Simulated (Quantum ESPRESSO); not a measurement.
TiS:

```
Ti S
1.0
     0.00000    2.96096    2.96096
     2.96096    0.00000    2.96096
     2.96096    2.96096    0.00000
Ti S
1 1
Direct
  0.00000 0.00000 0.00000
  0.25000 0.25000 0.25000
```

The cell comes from a database or a generator and needn't be the stable form of this composition.

Program: Quantum ESPRESSO 7.5. Alike in all runs: task single point; potentials or basis PseudoDojo 0.4.1 SR LDA stringent; spin collinear, ferromagnetic start; cell as given; k mesh 6 × 6 × 6; cutoff (eV) 1143; smearing gaussian 0.05 eV.

**Question.** Order these runs on this cell by their band gap on the k mesh, lowest first.
A. level LDA
B. level LDA+U; U Ti d U = 8 eV
C. level LDA+U; U Ti d U = 6 eV
D. level LDA+U; U Ti d U = 3 eV
E. level LDA+U; U Ti d U = 2 eV

**Answer.** A (metal), E (0.21 eV), D (0.85 eV), C (2.20 eV), B (2.60 eV).

A k mesh can miss the band edges.

Wall-clock times with 2 atoms in the input: LDA single point, 49 s; LDA+U single point (4 runs), 62 to 79 s each. They ran on 2 MPI ranks of Intel Xeon at 2.5 GHz (Skylake/Cascade Lake). Each time covers all that its run computed. The hosts were shared, so the times are rough.
